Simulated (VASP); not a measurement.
Write the native input for VASP 6.6.1 that does the following.

| Item | Value |
| --- | --- |
| Task | single point |
| Functional | PBE |
| Potentials or basis | VASP PAW PBE potentials, release 64 (Co, F, Rb_sv) |
| Cutoff | 520 eV |
| k mesh | 6 × 6 × 6 |
| Occupations | fermi-dirac, width 0.1 eV |
| Spin | no spin polarisation |
| Hubbard terms | Co d U = 5.58 eV |
| Dipole correction | no |
| Further INCAR settings | ALGO = Normal; EDIFF = 1e-06; NBANDS = 28; ISYM = 0 |

The structure of RbCoF3 lies in POSCAR:

```
RbCoF3
1.0
    4.0140915700      0.0000000000      0.0000000000
    0.0000000000      4.0140915700      0.0000000000
    0.0000000000      0.0000000000      4.0140915700
Co F Rb
1 3 1
Direct
    0.0000000000      0.0000000000      0.0000000000
    0.5000000000      0.0000000000      0.0000000000
    0.0000000000      0.5000000000      0.0000000000
    0.0000000000      0.0000000000      0.5000000000
    0.5000000000      0.5000000000      0.5000000000
```

The cell was built by a generator and needn't be a form met in nature.

The input as run:

INCAR

```
SYSTEM = RbCoF3
ALGO = Normal
EDIFF = 1E-6
ENCUT = 520
GGA = PE
ISIF = 2
ISMEAR = -1
ISYM = 0
LASPH = .True.
LCHARG = .True.
LDAU = .True.
LDAUJ = 0 0 0
LDAUL = 2 -1 -1
LDAUPRINT = 1
LDAUTYPE = 2
LDAUU = 5.58 0 0
LELF = .True.
LMAXMIX = 4
LREAL = .False.
LVHAR = .True.
LWAVE = .False.
NBANDS = 28
NELM = 150
PREC = Accurate
SIGMA = 0.1
```

KPOINTS

```
k-points
0
Gamma
  6 6 6
  0 0 0
```

Potentials or basis: VASP PAW PBE potentials, release 64 (Co, F, Rb_sv).

Run with:

```sh
$ cat potpaw_PBE.64/Co/POTCAR potpaw_PBE.64/F/POTCAR potpaw_PBE.64/Rb_sv/POTCAR > POTCAR
$ mpirun -np 1 vasp_std > vasp.out
```

Results of the run:

```json
{
  "Pressure": "4.4 GPa",
  "Band gap on the k mesh": "none (metal or under the smearing width)"
}
```

Caveat: an odd number of electrons without spin polarisation forces a metal; a magnetic or distorted state may lie lower; the run has no spin polarisation; U without spin polarisation on a metal has little footing.

Run time: 100 s on 1 thread of AMD EPYC 9R45 (Zen 5), on a shared host, peak memory 0.28 GiB.
